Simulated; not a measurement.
**ZnS with Sn replacing Zn — ¹¹⁹Sn Mössbauer parameters**

Cell: a supercell of ZnS (space group P6_3mc) built from a structure deposited in the COD, with the ions relaxed around the defect (PBE).

```cif
data_structure
_symmetry_space_group_name_H-M 'P 1'
_symmetry_Int_Tables_number 1
_cell_length_a 7.6454
_cell_length_b 11.4681
_cell_length_c 12.5200
_cell_angle_alpha 90.000
_cell_angle_beta 90.000
_cell_angle_gamma 120.000
_cell_volume 950.66
loop_
_atom_site_label
_atom_site_type_symbol
_atom_site_fract_x
_atom_site_fract_y
_atom_site_fract_z
_atom_site_occupancy
Zn1 Zn 0.99096 0.99259 0.98869 1
Zn2 Zn 0.00652 0.33034 0.00194 1
Zn3 Zn 0.00400 0.66661 0.00101 1
Zn4 Zn 0.49782 0.00030 0.00011 1
Zn5 Zn 0.51170 0.33746 0.99058 1
Zn6 Zn 0.50010 0.66622 0.99979 1
Zn7 Zn 0.99003 0.00083 0.50645 1
Zn8 Zn 0.98266 0.34239 0.50824 1
Zn9 Zn 0.99714 0.67248 0.49733 1
Zn10 Zn 0.49418 0.00359 0.49834 1
Zn11 Zn 0.49776 0.33974 0.50665 1
Zn12 Zn 0.49447 0.66893 0.49861 1
Sn13 Sn 0.21196 0.19404 0.26428 1
Zn14 Zn 0.16265 0.54399 0.25069 1
Zn15 Zn 0.16112 0.88547 0.24758 1
Zn16 Zn 0.68836 0.22702 0.24862 1
Zn17 Zn 0.68290 0.56804 0.24903 1
Zn18 Zn 0.64245 0.88054 0.24936 1
Zn19 Zn 0.33074 0.11271 0.74982 1
Zn20 Zn 0.33025 0.44592 0.74958 1
Zn21 Zn 0.33262 0.78046 0.74916 1
Zn22 Zn 0.82808 0.11223 0.74969 1
Zn23 Zn 0.83792 0.45112 0.75273 1
Zn24 Zn 0.82687 0.77343 0.74749 1
S25 S 0.95464 0.95941 0.17086 1
S26 S 0.02084 0.32224 0.18986 1
S27 S 0.01429 0.66625 0.18728 1
S28 S 0.49597 0.00412 0.18733 1
S29 S 0.56864 0.35953 0.17229 1
S30 S 0.49130 0.65993 0.18657 1
S31 S 0.99349 0.99794 0.69207 1
S32 S 0.99468 0.33597 0.69291 1
S33 S 0.00108 0.66948 0.68393 1
S34 S 0.49651 0.00209 0.68523 1
S35 S 0.50389 0.33756 0.69239 1
S36 S 0.49496 0.66708 0.68503 1
S37 S 0.15356 0.23025 0.46991 1
S38 S 0.16057 0.55848 0.43726 1
S39 S 0.16030 0.89527 0.43547 1
S40 S 0.65765 0.22671 0.43632 1
S41 S 0.66292 0.55888 0.43628 1
S42 S 0.66044 0.89175 0.43646 1
S43 S 0.33118 0.11139 0.93730 1
S44 S 0.33650 0.44455 0.93651 1
S45 S 0.33631 0.77924 0.93652 1
S46 S 0.82968 0.11001 0.93664 1
S47 S 0.84836 0.44651 0.93705 1
S48 S 0.82899 0.76894 0.93273 1
```

Atom numbers follow the list; atoms alike are taken as one site, whose name carries the number of the first.

Method: Kohn–Sham DFT, r2SCAN, plane waves and PAW, scalar-relativistic, 500 eV cutoff, Γ-centred 3×2×2 k-points, Fermi–Dirac smearing 0.01 eV.

Isomer shifts (against SnO₂) follow from the electron density at the nucleus, δ = α(ρ − ρ₀), with α = 0.093 mm s⁻¹ a₀³ and ρ₀ = 183072.84 a₀⁻³ from a line fitted to 8 measured compounds at this level of theory (rms miss 0.14 mm/s). ΔE_Q = ½eQV_zz(1 + η²/3)^½ with Q = -0.132 b for the 23.9 keV state.

(1) What would the ¹¹⁹Sn spectrum's parameters be?

Answers

(1) 

```json
{"site": "Sn", "atoms": "13", "first shell": "4 S at 2.68–2.70 Å", "ρ − ρ₀ (a₀⁻³)": "41.1", "δ (mm/s)": "3.82", "ΔE_Q (mm/s)": "-0.39", "η": "0.25"}
```

The shift of Sn is typical of Sn(II).

The defect repeats with the cell of 48 atoms, so it feels its images: sites between two images don't show the values beside a lone defect, and zeros or small values of η there can come from the images' arrangement. Without spin–orbit coupling (the program notes it for Sn) the gradients can shift by some per cent, and by up to a factor of two, as the program warns. With these PAW files V_zz is typically within 2 to 3 % of all-electron values, but misses above 10 % occur on Sn. Shifts outside the range of the fitted compounds (-0.5 to 3.2 mm/s for Sn) are extrapolations.

Hardware: 4 threads of Arm Neoverse V1 (aarch64; 8 cores open to the job, memory cap 8.0 GiB, no GPU), a shared host with a load of 0.8 a core. Wall time 5.1 min, CPU time 20 min, peak memory 7.2 GiB.
